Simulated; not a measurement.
**Relaxation of MnSe**

The start is MnSe, a borrowed structure type, volume estimated. Where does it settle when we relax cell and atoms at 5 GPa, and what is it like there?

Method: DFT, PBE, with U = 5.97 eV and J = 0.44 eV on Mn d, spin-orbit coupling, plane waves, PAW.

## Step 1: The cell

The structure is hexagonal, space group P6_3/mmc (No. 194). The conventional cell has a = 3.697 Å, b = 3.697 Å, c = 5.601 Å, α = 90.00°, β = 90.00°, γ = 120.00°. Se (site symmetry -6m2) is surrounded by 6 Mn at 2.55 Å. Mn (site symmetry -3m) has 6 Se at 2.55 Å and 2 Mn at 2.80 Å as nearest neighbours.

Symmetry-reduced, conventional setting; the input below types the cell that was run:

```cif
data_structure
_symmetry_space_group_name_H-M 'P6_3/mmc'
_symmetry_Int_Tables_number 194
_cell_length_a 3.6969
_cell_length_b 3.6969
_cell_length_c 5.6010
_cell_angle_alpha 90.000
_cell_angle_beta 90.000
_cell_angle_gamma 120.000
_cell_volume 66.29
loop_
_atom_site_label
_atom_site_type_symbol
_atom_site_symmetry_multiplicity
_atom_site_Wyckoff_symbol
_atom_site_fract_x
_atom_site_fract_y
_atom_site_fract_z
_atom_site_occupancy
Se1 Se 2 d 0.33333 0.66667 0.75000 1
Mn1 Mn 2 a 0.00000 0.00000 0.50000 1
```

The first density is read from a saved solution for the starting cell.

## Step 2: The walk to rest

The input, input.yaml:

```yaml
crystal:
  lattice:
    - [1.84843, 3.201572, 0.0]
    - [-1.84843, 3.201572, 0.0]
    - [0.0, 0.0, 5.600997]
  atoms:
    - { symbol: Se, position: [0.3333, 0.3334, 0.25] }
    - { symbol: Se, position: [0.6666, 0.6667, 0.75] }
    - { symbol: Mn, position: [0.0, 0.0, 0.0], spin: 4.5, spin_axis: [0.0, 0.0, 1.0] }
    - { symbol: Mn, position: [0.0, 0.0, 0.5], spin: -4.5, spin_axis: [0.0, 0.0, 1.0] }
kpoints:
  mp_grid: { grid: [7, 7, 4], shift: [0, 0, 0] }
magnetization:
  noncollinear: true
  spin_orbit: true
scf:
  occupations: { method: fermi_dirac }
  lower_state_search: "off"
hamiltonian:
  pseudopotentials: { kind: paw_fr }
  xc: pbe
  hubbard:
    projectors: all-electron-ortho-atomic
    sites: [{ species: Mn, l: d, u: 5.97, j: 0.44 }]
basis:
  ecutwfc: 420
  fft_grid_basis: typed
relax:
  max_steps: 60
  cell: { p_target: 5.0 }
output:
  forces: true
  stress: true
  eigenvalues: true
  bader: true
  populations: true
  elf: true
  write_potential: true
  volumetric_format: npy
  dos:
    e_range: [-12, 8]
    de: 0.05
    projected: { site_lists: { Mn: [Mn], Se: [Se] } }
    method: { smearing: { sigma: 0.1, scheme: gaussian } }
checkpoint:
  read: saved_state
```

Started as:

```sh
$ dft run input.yaml --threads 2 --pin off --max-ram 3584MiB --backend cpu --events-out ev --progress --plain --runs-dir out
```

What does the calculation give? Wanted: moves; largest move; cell; volume; pressure at the end; gap; least direct gap; Bader charges; net moment.

**Answer**, as computed:

| quantity | value |
| --- | --- |
| moves | 5 |
| largest move | 0.00 Å |
| space group (0.01 Å), before / after | P6_3/mmc / P6_3/mmc |
| cell | a = 3.837 Å, b = 3.837 Å, c = 6.348 Å, α = 90.00°, β = 90.00°, γ = 60.00° |
| volume | 20.23 Å³/atom (+22.1 %) |
| pressure at the end | 5.03 GPa |
| gap (mesh) | 1.89 eV, indirect |
| least direct gap | 2.48 eV |
| Bader charges | Se -1.17, Mn +1.17 e |
| net moment | 0.00 μB per cell |
| largest moment | 4.65 μB on Mn (Bader basin) |

The volume grew by 22.1 %, and the atoms end where they began within the cell. The shape changed more than that tells: the edges moved by +4, +4, +13 %. There is a gap of 1.89 eV, with the least direct gap at 2.48 eV; within 0.7 eV of the edges the states project mainly on Se p (89 %) below and Mn d (38 %) and Mn s (37 %) above. By Bader's partition Mn gives up most (+1.17 e) and Se takes most (-1.17 e). The largest spin moment is 4.65 μB on Mn, and the net moment 0.00 μB per cell.

Keep in mind: one start, so the state may not be the lowest.

Timing: the run behind this (4 atoms in its input) took 10 min of wall time on 2 threads of Arm Neoverse V2. The host was shared, and the program was a development build.
